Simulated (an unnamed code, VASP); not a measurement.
# One calculation of CsBr, two programs

```
Cs Br
1.0
     0.00000    3.69306    3.69306
     3.69306    0.00000    3.69306
     3.69306    3.69306    0.00000
Cs Br
1 1
Direct
  0.00000 0.00000 0.00000
  0.50000 0.50000 0.50000
```

The cell was built by a generator and needn't be a form met in nature.

Alike in both runs: functional PBE; k mesh 5 × 5 × 5; occupations methfessel-paxton of order 1, width 0.005 eV; no spin polarisation.

The unnamed code relaxed the structure, and its values are those at the end. VASP's run is a single point on that final structure, the one shown.

|  | VASP | unnamed code |
| --- | --- | --- |
| version | VASP 6.6.1 | unnamed code |
| potentials or method | VASP PAW PBE potentials, release 64 (Cs_sv, Br) | PAW plane waves |
| plane-wave cutoff (eV) | 520 | 420 |
| valence electrons in the cell | 16 | 16 |

|  | VASP | unnamed code | unnamed code less VASP |
| --- | --- | --- | --- |
| gap on the k mesh at the Fermi level (eV) | 4.27 | 4.28 | +0.010 |
| pressure (GPa) | 0.0 | 0.0 | -0.02 |

With one functional, cell and mesh, what is left measures potentials, basis and numerics.

Caveats: spin-orbit coupling is left out, which moves the levels of the heavy elements. Expect the measured gap to be larger: semilocal functionals such as PBE lack the derivative discontinuity.

How long it took:

|  | unnamed code | VASP |
| --- | --- | --- |
| wall time | 3 s | not given |
| run on | 1 thread | 1 core |
| processor | Intel Xeon Platinum 8559C (Emerald Rapids) | AMD EPYC 9R45 (Zen 5) |
| launch command | `dft run input.yaml --threads 1 --pin off --max-ram 2560MiB --backend cpu --events-out ev --progress --plain --runs-dir out` | `mpirun -np 1 vasp_std > vasp.out` |

Each run was timed once on a shared host, so it is rough. The unnamed code's time covers its whole relaxation, of 5 steps. The unnamed code was a development build. These times show the scale of the cost.
